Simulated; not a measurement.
# A Se vacancy in antifluorite Li2Se, 95 atoms, charge +2

Computed with DFT, PBEsol, PAW, plane waves.

Input:

```yaml
crystal:
  lattice:
    - [11.894604, 0.000000, 0.000000]
    - [0.000000, 11.894604, 0.000000]
    - [0.000000, 0.000000, 11.894604]
  atoms:
    - { symbol: Li, position: [0.374258, 0.124862, 0.126135] }
    - { symbol: Li, position: [0.375084, 0.123588, 0.622240] }
    - { symbol: Li, position: [0.374333, 0.625993, 0.126556] }
    - { symbol: Li, position: [0.375015, 0.625194, 0.624007] }
    - { symbol: Li, position: [0.877496, 0.123563, 0.127358] }
    - { symbol: Li, position: [0.875122, 0.125040, 0.624132] }
    - { symbol: Li, position: [0.872857, 0.622667, 0.125071] }
    - { symbol: Li, position: [0.873808, 0.623408, 0.624517] }
    - { symbol: Li, position: [0.127449, 0.374387, 0.127047] }
    - { symbol: Li, position: [0.126388, 0.374774, 0.622804] }
    - { symbol: Li, position: [0.130673, 0.877867, 0.123077] }
    - { symbol: Li, position: [0.126353, 0.877025, 0.626674] }
    - { symbol: Li, position: [0.627057, 0.375549, 0.127615] }
    - { symbol: Li, position: [0.626794, 0.376360, 0.625470] }
    - { symbol: Li, position: [0.623905, 0.874346, 0.122226] }
    - { symbol: Li, position: [0.627926, 0.874818, 0.624736] }
    - { symbol: Li, position: [0.128448, 0.123171, 0.370807] }
    - { symbol: Li, position: [0.125778, 0.125112, 0.871691] }
    - { symbol: Li, position: [0.124166, 0.625968, 0.373070] }
    - { symbol: Li, position: [0.121872, 0.623131, 0.873464] }
    - { symbol: Li, position: [0.626739, 0.126504, 0.374436] }
    - { symbol: Li, position: [0.621795, 0.124552, 0.873999] }
    - { symbol: Li, position: [0.625388, 0.625520, 0.373894] }
    - { symbol: Li, position: [0.625094, 0.626480, 0.874684] }
    - { symbol: Li, position: [0.122262, 0.124575, 0.123791] }
    - { symbol: Li, position: [0.120909, 0.128720, 0.625540] }
    - { symbol: Li, position: [0.128214, 0.626896, 0.123023] }
    - { symbol: Li, position: [0.124844, 0.624585, 0.627058] }
    - { symbol: Li, position: [0.624986, 0.125533, 0.125815] }
    - { symbol: Li, position: [0.628191, 0.123968, 0.622546] }
    - { symbol: Li, position: [0.623784, 0.626132, 0.124157] }
    - { symbol: Li, position: [0.620932, 0.622781, 0.624644] }
    - { symbol: Li, position: [0.377269, 0.376060, 0.375603] }
    - { symbol: Li, position: [0.375530, 0.374932, 0.877336] }
    - { symbol: Li, position: [0.374273, 0.873127, 0.373952] }
    - { symbol: Li, position: [0.376049, 0.872545, 0.874944] }
    - { symbol: Li, position: [0.877767, 0.375657, 0.377199] }
    - { symbol: Li, position: [0.875684, 0.375981, 0.875778] }
    - { symbol: Li, position: [0.871568, 0.874700, 0.377149] }
    - { symbol: Li, position: [0.878589, 0.875330, 0.873277] }
    - { symbol: Li, position: [0.376977, 0.374381, 0.125973] }
    - { symbol: Li, position: [0.373870, 0.376670, 0.625225] }
    - { symbol: Li, position: [0.372150, 0.877072, 0.127038] }
    - { symbol: Li, position: [0.374728, 0.878158, 0.626077] }
    - { symbol: Li, position: [0.876162, 0.372144, 0.123631] }
    - { symbol: Li, position: [0.873295, 0.375139, 0.627447] }
    - { symbol: Li, position: [0.874135, 0.874381, 0.122035] }
    - { symbol: Li, position: [0.874147, 0.876854, 0.623506] }
    - { symbol: Li, position: [0.376535, 0.124734, 0.375992] }
    - { symbol: Li, position: [0.373177, 0.127200, 0.874983] }
    - { symbol: Li, position: [0.372750, 0.626993, 0.374205] }
    - { symbol: Li, position: [0.374883, 0.622957, 0.874637] }
    - { symbol: Li, position: [0.874671, 0.125459, 0.375136] }
    - { symbol: Li, position: [0.874597, 0.123924, 0.873099] }
    - { symbol: Li, position: [0.872789, 0.625690, 0.377491] }
    - { symbol: Li, position: [0.874283, 0.624961, 0.871304] }
    - { symbol: Li, position: [0.124738, 0.377108, 0.375853] }
    - { symbol: Li, position: [0.122355, 0.377214, 0.875642] }
    - { symbol: Li, position: [0.125756, 0.873767, 0.375650] }
    - { symbol: Li, position: [0.125016, 0.874349, 0.877081] }
    - { symbol: Li, position: [0.625486, 0.375136, 0.373194] }
    - { symbol: Li, position: [0.624048, 0.372677, 0.869747] }
    - { symbol: Li, position: [0.627779, 0.874984, 0.373154] }
    - { symbol: Li, position: [0.622797, 0.876721, 0.870639] }
    - { symbol: Se, position: [0.998826, 0.999194, 0.001054] }
    - { symbol: Se, position: [0.999409, 0.001712, 0.502937] }
    - { symbol: Se, position: [0.000901, 0.497211, 0.998360] }
    - { symbol: Se, position: [0.000021, 0.498314, 0.500646] }
    - { symbol: Se, position: [0.499005, 0.999643, 0.997906] }
    - { symbol: Se, position: [0.498316, 0.001153, 0.500990] }
    - { symbol: Se, position: [0.497493, 0.498758, 0.999602] }
    - { symbol: Se, position: [0.249110, 0.251899, 0.999201] }
    - { symbol: Se, position: [0.250344, 0.249091, 0.500163] }
    - { symbol: Se, position: [0.249128, 0.748001, 0.998076] }
    - { symbol: Se, position: [0.248233, 0.749098, 0.499531] }
    - { symbol: Se, position: [0.750688, 0.251787, 0.002036] }
    - { symbol: Se, position: [0.751078, 0.251376, 0.499098] }
    - { symbol: Se, position: [0.750792, 0.751956, 0.002396] }
    - { symbol: Se, position: [0.748593, 0.750617, 0.499283] }
    - { symbol: Se, position: [0.249289, 0.001737, 0.249441] }
    - { symbol: Se, position: [0.246227, 0.994295, 0.750293] }
    - { symbol: Se, position: [0.250115, 0.500970, 0.251639] }
    - { symbol: Se, position: [0.249838, 0.501516, 0.753089] }
    - { symbol: Se, position: [0.753868, 0.003634, 0.249469] }
    - { symbol: Se, position: [0.746705, 0.999390, 0.749625] }
    - { symbol: Se, position: [0.749901, 0.498096, 0.250779] }
    - { symbol: Se, position: [0.749886, 0.499885, 0.752709] }
    - { symbol: Se, position: [0.000368, 0.247367, 0.249002] }
    - { symbol: Se, position: [0.999496, 0.254171, 0.746709] }
    - { symbol: Se, position: [0.001164, 0.752312, 0.249922] }
    - { symbol: Se, position: [0.000843, 0.746536, 0.749396] }
    - { symbol: Se, position: [0.499704, 0.249277, 0.249428] }
    - { symbol: Se, position: [0.502770, 0.249103, 0.750879] }
    - { symbol: Se, position: [0.502704, 0.748808, 0.250720] }
    - { symbol: Se, position: [0.501743, 0.747496, 0.747075] }
  symmetry: { detect: false }
kpoints:
  mp_grid: { grid: [1, 1, 1], shift: [0.25, 0.25, 0.25] }
hamiltonian:
  xc: pbesol
total_charge: 2
scf:
  occupations: { method: fermi_dirac, width: 0.01 }
relax:
  f_tol: 0.03
  max_steps: 80
  escape_saddle: false
  adjacent_minimum: "off"
output:
  forces: true
  eigenvalues: true
  populations: true
  charged_corrections: { epsilon: 8 }
```

Launch command:

```sh
dft run in.yaml --threads 8 --pin off --max-ram 118750MiB --runs-dir r --events-out ev --progress --plain --backend cuda --devices 0,
```

Output (machine lines and repeated set-up lines are left out; […] marks rows cut from tables):

```
Pseudopotentials: kind: paw
Functional definition: PBEsol
  exchange = pbesol_x
  correlation = pbesol_c
Crystal: 95 atoms, lattice volume = 1682.868 Å³
Basis set: ecut = 420 eV, 32987 PW (Γ), exchange–correlation on 160×160×160 points (8 copies of the dense FFT grid, shifted against one another)
Bands: 438, of which v1, the nominal top of the filled ones, is band 343 counted from 1 (342 counted from 0)
Symmetry: 1 space group operations
k-points: 1
Non-local potential: Li, projectors of the file, l = 0: 3, l = 1: 2, l = 2: 1
Non-local potential: Se, projectors of the file, l = 0: 2, l = 1: 2, l = 2: 3, l = 3: 1
[…]
Initial density: superposition of atomic densities (neutral atoms scaled as one to the charged cell's electrons: chi_scale 0, normalization atom), corrected by the library's trained network
Initial wavefunctions: pseudopotential atomic-orbital guess
Functional: x = pbesol(κ = 0.804, μ = 0.12345679012345678), c = pbesol(β = 0.046)
SCF iter   1: F=—  HF=-181269.190162 eV  |F-HF|=—  |Δ(HF+E_count)|=         —  Δρ=7.99e-3  dr2=6.79e0  ethr=1.77e-3  ⟨swp⟩=6.0  Hψ=1633  notcnv=0  defer=71
[…]
SCF iter   2: F=—  HF=-181267.461492 eV  |F-HF|=—  |Δ(HF+E_count)|=    1.73e0  Δρ=4.44e-3  dr2=1.44e0  ethr=9.90e-4  ⟨swp⟩=2.0  Hψ=511  notcnv=0  defer=88
[…]
SCF 1 converged in 8 iterations: F = -181266.966987 eV  dr2 = 6.56e-7
[…]
relax step   1: F+E_penalty+E_count = -181266.96698730 eV  Δ(F+E_penalty+E_count) = +0.000e0 eV  max|allowed force component| = 6.673e-1 eV/Å  Δτ_max = 0.0000 Å  (8 SCF iters, dr2 threshold 2.25e-5 eV, accepted)
Initial density: handed on by an earlier stage of this run
Initial wavefunctions: those handed on with the density
[…]
[…]
SCF 2 converged in 6 iterations: F = -181268.473694 eV  dr2 = 1.15e-5
relax step   2: F+E_penalty+E_count = -181268.47369371 eV  Δ(F+E_penalty+E_count) = -1.507e0 eV  max|allowed force component| = 3.155e-1 eV/Å  Δτ_max = 0.1948 Å  (6 SCF iters, dr2 threshold 2.78e-5 eV, accepted)
[…]
preconditioner: auto → Resta (q_TF=auto, 2.349 Å⁻¹)  ε∞=3.1  [insulator: Δε(μ)=2.634 eV  Ē_g=9.772 eV  σ=0.010 eV  W_gap=1.00  n_scr=364 (ndim 8)  ℏωp=14.3 eV  f_vac=0.061  D(μ)=0.00/eV (n_scr^D=0)  ε∞_Penn≈3.1]
[…]
SCF 3 converged in 7 iterations: F = -181268.910562 eV  dr2 = 3.92e-6
relax step   3: F+E_penalty+E_count = -181268.91056236 eV  Δ(F+E_penalty+E_count) = -4.369e-1 eV  max|allowed force component| = 7.322e-2 eV/Å  Δτ_max = 0.2000 Å  (7 SCF iters, dr2 threshold 6.22e-6 eV, accepted)
[…]
preconditioner: auto → Resta (q_TF=auto, 2.349 Å⁻¹)  ε∞=3.1  [insulator: Δε(μ)=2.560 eV  Ē_g=9.771 eV  σ=0.010 eV  W_gap=1.00  n_scr=364 (ndim 8)  ℏωp=14.3 eV  f_vac=0.064  D(μ)=0.00/eV (n_scr^D=0)  ε∞_Penn≈3.1]
[…]
SCF iter   7: F=—  HF=-181268.944739 eV  |F-HF|=—  |Δ(HF+E_count)|=   1.08e-5  Δρ=2.99e-6  dr2=4.23e-7  ethr=5.30e-10  ⟨swp⟩=3.0  Hψ=594  notcnv=0  defer=91
SCF iter   8: F=-181268.944740 eV  HF=-181268.944740 eV  |F-HF|=2.76e-9  |Δ(HF+E_count)|=   4.06e-7  Δρ=7.96e-7  dr2=1.97e-8  ethr=1.46e-11  ⟨swp⟩=10.0  Hψ=2122  notcnv=0
SCF 4 converged in 8 iterations: F = -181268.944740 eV  dr2 = 1.97e-8
relax step   4: F+E_penalty+E_count = -181268.94473987 eV  Δ(F+E_penalty+E_count) = -3.418e-2 eV  max|allowed force component| = 1.448e-2 eV/Å  Δτ_max = 0.0668 Å  (8 SCF iters, accepted)
SCF converged after 8 iterations
Free energy (F): -181268.944740 eV
Harris-Foulkes:  -181268.944740 eV  (|F-HF|=2.76e-9)
Internal energy: -181268.944740 eV  (E = F + TS)
E sigma→0 (E₀):  -181268.944740 eV
Fermi energy:    4.491192 eV
--- Per-component energies (eV) ---
  E_band       = -18398.724985
  E_kinetic    = 5133.275486
  E_local      = -95714.853043  (includes V_loc(G=0)·N_el)
  E_nonlocal   = -20517.047168
  E_hartree    = 45315.889977
  E_xc         = -3912.076851
  E_vxc        = -3962.463182  (∫ρ·V_xc dr)
  E_paw        = -59145.069194  (= ΣΔE_a)
  E_vpaw       = 6030.606243  (= ΣTr[D̂ρ^β])
  E_aug_tail   = -0.011839  (compensation charges beyond the density's cutoff)
  E_ewald      = -52460.314072
  E_core_change = 31.261963  (= ΣΔE_core)
  E_smearing   = -0.000000  (= −TS)
  E_closure    = 0.000000  (closes the sum)
  E_deformation_potential = 24.701530  (in the stress; not in F)
  Σ components = -181268.944740   (vs F -181268.944740, Δ=0.00e0)
--- Forces (eV/Å), atoms counted from 1 ---
  atom   1  Li     0.00395500    -0.00082343    -0.00019990
  atom   2  Li     0.00162286    -0.00029052     0.00031261
  atom   3  Li     0.00001819     0.00008746    -0.00256151
  atom   4  Li    -0.00551933     0.00807098     0.00848030
  atom   5  Li     0.00222382    -0.00173260    -0.00137729
  atom   6  Li     0.00179850    -0.00012375    -0.00136151
  atom   7  Li     0.00219328    -0.00172833    -0.00036264
  atom   8  Li     0.00511847    -0.00008624    -0.00083454
[…]
  atom  88  Se    -0.00044959     0.00114181     0.00084636
  atom  89  Se    -0.00021329     0.00164084     0.00037502
  atom  90  Se    -0.00227706    -0.00010901     0.00058872
  atom  91  Se    -0.00019175     0.00076471    -0.00004814
  atom  92  Se    -0.00108554     0.00667393     0.00710505
  atom  93  Se    -0.00094326     0.00430085    -0.00441932
  atom  94  Se    -0.00053602    -0.00461081     0.00555170
  atom  95  Se     0.00156813    -0.00750766    -0.00714134
  max |Σ_I F_I| component: 1.62e-5 eV/Å
--- Charged-cell corrections in eV (Makov–Payne, q = +2.000 e, ε = 8.000) ---
  F (periodic)     = -181268.944740  (uncorrected; the corrections below are reported, never added to it)
  E_corr1          = +0.858710  (monopole, q²α_M/2εL)
  F Makov-Payne    = -181268.086030  (F + E_corr1; no measured alignment; for a localised charge, not one spread in a band: unchecked)
--- Band table (eV) ---
  k-point 0: bands = ["-42.3807", "-42.3805", "-42.3803", "-42.3797", "-42.3796", "-42.3792", "-42.3786", "-42.3783", "-42.3780", "-42.3778", "-42.3775", "-42.3772", "-42.3757", "-42.3757", "-42.3756", "-42.3749", "-42.3749", "-42.3747", "-42.3738", "-42.3737", "-42.3736", "-42.3734", "-42.3730", "-42.3730", "-42.3729", "-42.3729", "-42.3727", "-42.3726", "-42.3724", "-42.3721", "-42.3715", "-42.3 …
--- Relaxed structure (4 steps of the walk, 4 accepted, 0 SCFs on fresh bases) ---
  F+E_penalty+E_count = -181268.94473987 eV   max|allowed force component| = 1.448e-2 eV/Å
  atoms:
    - { symbol: Li, position: [0.373836530193468, 0.12381894340667227, 0.12351201297862521] }
    - { symbol: Li, position: [0.3752120452249273, 0.12063906323910556, 0.624159900668057] }
    - { symbol: Li, position: [0.3753079167710436, 0.6244187012754109, 0.12043665899555812] }
    - { symbol: Li, position: [0.35449961066978697, 0.6452235546710976, 0.6449561535683885] }
    - { symbol: Li, position: [0.8751768277477265, 0.12460917986796267, 0.12431653385165808] }
    - { symbol: Li, position: [0.8759410132760836, 0.12385476491277632, 0.625628334125253] }
    - { symbol: Li, position: [0.8759596350474781, 0.6259636153601036, 0.12356296900248975] }
    - { symbol: Li, position: [0.8790085318127312, 0.6245609219828355, 0.6243047327354491] }
    - { symbol: Li, position: [0.12376161236954174, 0.37400076346872524, 0.12362042426652554] }
    - { symbol: Li, position: [0.1205858880451939, 0.3753721261006974, 0.6241859596786646] }
    - { symbol: Li, position: [0.12456133760346308, 0.8752465655112953, 0.12432124975634483] }
    - { symbol: Li, position: [0.12368418424941625, 0.8760943165028883, 0.6257042519060289] }
    - { symbol: Li, position: [0.6244720827574599, 0.3753982797504266, 0.12045758062015585] }
    - { symbol: Li, position: [0.6453505197177943, 0.35458792637864067, 0.6451473239458332] }
    - { symbol: Li, position: [0.6258315110300866, 0.8760705850005993, 0.12347309882095088] }
    - { symbol: Li, position: [0.6244471983396029, 0.8791669871009712, 0.6242081138645753] }
    - { symbol: Li, position: [0.12378590069240039, 0.12380797160916898, 0.3736769335131542] }
    - { symbol: Li, position: [0.12448419700880692, 0.12463018938569144, 0.8748963601107169] }
    - { symbol: Li, position: [0.12061446951233601, 0.6244875933488592, 0.37509593278656417] }
    - { symbol: Li, position: [0.12371014317946995, 0.6258416927733913, 0.8757843604916274] }
    - { symbol: Li, position: [0.6244179448746084, 0.12080678264192472, 0.37498761897605637] }
    - { symbol: Li, position: [0.6257158090311163, 0.12381217021985348, 0.8757182730793686] }
    - { symbol: Li, position: [0.6453042945083853, 0.6453824384812737, 0.35422805176787825] }
    - { symbol: Li, position: [0.6244221931783579, 0.6245827515066248, 0.87886694742278] }
    - { symbol: Li, position: [0.12477545732227315, 0.12480071546075605, 0.12449265386649186] }
    - { symbol: Li, position: [0.12399997084855922, 0.12403711451945457, 0.6257915507907165] }
    - { symbol: Li, position: [0.12405737438413206, 0.6261097113204283, 0.12381185353596705] }
    - { symbol: Li, position: [0.12086467518454445, 0.6247142702743729, 0.6244671483153565] }
    - { symbol: Li, position: [0.6260504529517399, 0.12402800607348234, 0.12376727626453116] }
    - { symbol: Li, position: [0.6246917904777295, 0.12086711818745377, 0.6244136870950364] }
    - { symbol: Li, position: [0.624698103769698, 0.6247819662424835, 0.12062570061153595] }
    - { symbol: Li, position: [0.6452582097564753, 0.6451559302400968, 0.6449520622966609] }
    - { symbol: Li, position: [0.35475285550024727, 0.35473764459802704, 0.35450665841320095] }
    - { symbol: Li, position: [0.3752332022963712, 0.37532263236786084, 0.8790035056891263] }
    - { symbol: Li, position: [0.37531365788191423, 0.8792490215701828, 0.37512346270198954] }
    - { symbol: Li, position: [0.37386226266184813, 0.8759896178955037, 0.8757185584437801] }
    - { symbol: Li, position: [0.8791822826436867, 0.3754574014287871, 0.37507162435300184] }
    - { symbol: Li, position: [0.8759089943502938, 0.3740461465391596, 0.8758035983288602] }
    - { symbol: Li, position: [0.8759394100609932, 0.8760829124750051, 0.37369293039961593] }
    - { symbol: Li, position: [0.8751300846788744, 0.8753033526053147, 0.8749102510247094] }
    - { symbol: Li, position: [0.37557831427841143, 0.3755163999778313, 0.12071187735260247] }
    - { symbol: Li, position: [0.354681244416262, 0.354711148475916, 0.6452934982535641] }
    - { symbol: Li, position: [0.37408511864000654, 0.8762025453860853, 0.12372788297567583] }
    - { symbol: Li, position: [0.37559859984876237, 0.879368990738075, 0.6244759789458951] }
    - { symbol: Li, position: [0.8763000286673527, 0.3740460160522357, 0.12381707105450543] }
    - { symbol: Li, position: [0.8793627523520255, 0.37571329783392804, 0.6245552670166452] }
    - { symbol: Li, position: [0.8754698053556437, 0.8754959250195677, 0.12453969243312522] }
    - { symbol: Li, position: [0.8762178981528913, 0.8762459989750891, 0.6258402878029988] }
    - { symbol: Li, position: [0.37557584602017835, 0.12090111901818643, 0.375218234331122] }
    - { symbol: Li, position: [0.3740558930053566, 0.12398101021307707, 0.8759969600622256] }
    - { symbol: Li, position: [0.35466820676207245, 0.6456533142954305, 0.35439675611919175] }
    - { symbol: Li, position: [0.3755507715382592, 0.6246159715288543, 0.879073870047704] }
    - { symbol: Li, position: [0.8762376428711995, 0.12409536575416902, 0.37391029758247785] }
    - { symbol: Li, position: [0.8754141383693548, 0.12486533825750962, 0.8752042458606105] }
    - { symbol: Li, position: [0.879345985282682, 0.6247787919219293, 0.37535851395833225] }
    - { symbol: Li, position: [0.876270151837076, 0.6261247412366798, 0.8760850698820569] }
    - { symbol: Li, position: [0.12095931494002067, 0.3755388842921235, 0.37531287118523887] }
    - { symbol: Li, position: [0.12394923232334652, 0.3741803191335578, 0.8760532882049511] }
    - { symbol: Li, position: [0.12399182993726428, 0.8762847395563736, 0.37390053708415283] }
    - { symbol: Li, position: [0.12479522664071209, 0.8753750530317842, 0.8752078536433798] }
    - { symbol: Li, position: [0.6454611996004433, 0.3548575337052824, 0.35452223023866614] }
    - { symbol: Li, position: [0.6246574923355358, 0.3756062753996211, 0.8790993778562987] }
    - { symbol: Li, position: [0.6247608390881073, 0.879437243026354, 0.37529846094122327] }
    - { symbol: Li, position: [0.6260479584350218, 0.8763132992851758, 0.8759475358929597] }
    - { symbol: Se, position: [0.9999719285320525, 1.0000233456998795, -0.0002829125136895311] }
    - { symbol: Se, position: [0.9999371332047837, 5.100547825524929e-5, 0.4997565588761976] }
    - { symbol: Se, position: [-3.301045146743513e-5, 0.500030911488072, 0.9998531576274607] }
    - { symbol: Se, position: [-2.0944115881384832e-5, 0.5000877585668927, 0.49979228627179345] }
    - { symbol: Se, position: [0.4999167336734793, 1.0000167528009765, 0.999753343950652] }
    - { symbol: Se, position: [0.5000052166360803, 7.847424334349766e-5, 0.49972114947397617] }
    - { symbol: Se, position: [0.5000089244115754, 0.5000148922643682, 0.9997745755027616] }
    - { symbol: Se, position: [0.2502843968617058, 0.25037948355862566, 0.9997708258865412] }
    - { symbol: Se, position: [0.25051550509155146, 0.25053438431126285, 0.49970442323816566] }
    - { symbol: Se, position: [0.25034024972451874, 0.7496100359188573, 0.9997514446870894] }
    - { symbol: Se, position: [0.25041801968124977, 0.7496351953653436, 0.4997726737750156] }
    - { symbol: Se, position: [0.7496130584557344, 0.2504017961719809, -0.00023156733157812643] }
    - { symbol: Se, position: [0.7495381626485441, 0.2505853866100611, 0.4997780519324617] }
    - { symbol: Se, position: [0.7496351212847249, 0.7497562876222443, -0.00024722858228431614] }
    - { symbol: Se, position: [0.7494980659407374, 0.7495762398876575, 0.4998450042906282] }
    - { symbol: Se, position: [0.25033439116926737, 2.3875716160491642e-5, 0.2500772824831086] }
    - { symbol: Se, position: [0.2502732552678971, 1.000013101973626, 0.749396484401274] }
    - { symbol: Se, position: [0.2505270041911165, 0.49997173195292155, 0.2503287404992378] }
    - { symbol: Se, position: [0.2503963655500045, 0.49998627990453437, 0.7493551779812084] }
    - { symbol: Se, position: [0.7496467808451923, 8.837783563160482e-5, 0.25012132641803764] }
    - { symbol: Se, position: [0.7496008762159544, 1.0000862614314023, 0.749383893169563] }
    - { symbol: Se, position: [0.7495760474120938, 0.5000827174205249, 0.2502088246005579] }
    - { symbol: Se, position: [0.7495206591885842, 0.5001640456175387, 0.749353458177988] }
    - { symbol: Se, position: [2.8211008656971713e-5, 0.2503589062067486, 0.2501254176359469] }
    - { symbol: Se, position: [0.9999640987190532, 0.250412869998952, 0.7493938752182682] }
    - { symbol: Se, position: [3.1677745595966635e-5, 0.749698182550523, 0.2501297596981415] }
    - { symbol: Se, position: [-2.3999938758498568e-5, 0.7496631166217034, 0.7494395933788904] }
    - { symbol: Se, position: [0.4999618414549998, 0.25054127108704954, 0.25022310847472573] }
    - { symbol: Se, position: [0.49997808646691094, 0.25050329194584486, 0.7492934311753718] }
    - { symbol: Se, position: [0.500013691730247, 0.749617705853779, 0.25019538025167165] }
    - { symbol: Se, position: [0.5000277790851418, 0.7495125454850359, 0.7492275015619274] }
--- Löwdin populations: 95 sites ---
  site symbol       q [e]
     0     Li      2.3577
     1     Li      2.3585
[…]
    93     Se     17.1162
    94     Se     17.1167
  spilling = 0.006597 (of n_electrons = 686.000000)
```

Total energies depend on the potentials used, so only differences within one code and one set of settings carry meaning.

Time: 6.8 s of wall time on one NVIDIA GB300 with 8 processor threads, on a host shared with other runs; peak host memory 2.2 GiB.
